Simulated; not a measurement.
Level of theory: DFT PBE, scalar-relativistic, plane waves, PAW. Settings: cutoff 420 eV, Γ-centred meshes spaced at most about 0.3 Å⁻¹, and about 0.25 Å⁻¹ or finer for metals (2π included), Gaussian smearing. No spin polarisation.

All energies are static (0 K, no zero-point motion).

**Question.** Order these relaxed structures of La₃Y₂F by energy, lowest first, with the energy over the lowest of them.
1.

```
La Y F
1.0
     3.51803    0.00000    0.00000
     0.00000    3.51803    0.00000
     0.00000    0.00000   14.59883
La Y F
3 2 1
Direct
  0.00000 0.00000 0.00000
  0.00000 0.00000 0.62395
  0.00000 0.00000 0.37605
  0.50000 0.50000 0.81190
  0.50000 0.50000 0.18810
  0.50000 0.50000 0.50000
```

2.

```
La Y F
1.0
     6.03476    0.00000    0.00000
    -3.01738    5.22625    0.00000
     0.00000    0.00000    6.12563
La Y F
3 2 1
Direct
  0.00000 0.00000 0.00000
  0.33333 0.66667 0.00000
  0.66667 0.33333 0.00000
  0.33333 0.66667 0.50000
  0.66667 0.33333 0.50000
  0.00000 0.00000 0.50000
```

3.

```
La Y F
1.0
     6.55585    0.00000    0.00000
    -3.27793    5.67754    0.00000
     0.00000    0.00000    6.04116
La Y F
3 2 1
Direct
  0.00000 0.50000 0.00000
  0.50000 0.50000 0.00000
  0.50000 0.00000 0.00000
  0.66667 0.33333 0.50000
  0.33333 0.66667 0.50000
  0.00000 0.00000 0.50000
```

4.

```
La Y F
1.0
     4.82487    0.00000    0.00000
    -2.41243    4.17846    0.00000
     0.00000    0.00000   12.30842
La Y F
3 2 1
Direct
  0.00000 0.00000 0.29552
  0.00000 0.00000 0.70448
  0.00000 0.00000 0.00000
  0.33333 0.66667 0.50000
  0.66667 0.33333 0.50000
  0.00000 0.00000 0.50000
```

**Answer.** 1 (0 meV/atom), 2 (494 meV/atom), 4 (859 meV/atom), 3 (939 meV/atom). Forms: cell 1 P4/mmm; cell 2 P6/mmm; cell 4 P6/mmm; cell 3 P6/mmm. Counting La or Y atoms around F (for each partner element, those within 1.25 times its shortest distance or 1.15 times the sum of covalent radii, where it is the nearest in units of that sum or under 1.3; a plus sign parts groups by distance over the sum of covalent radii; the shortest distance is added where it exceeds 1.18 times the sum of covalent radii): cell 1 has F 8; cell 2 has F 2; cell 4 has F 2+6; cell 3 has F 6 from 3.8 Å. All come from invented guesses.

Cells relaxed within their symmetry can be saddle points. Some candidate types were left out of the draw beforehand, so a known form may be missing.
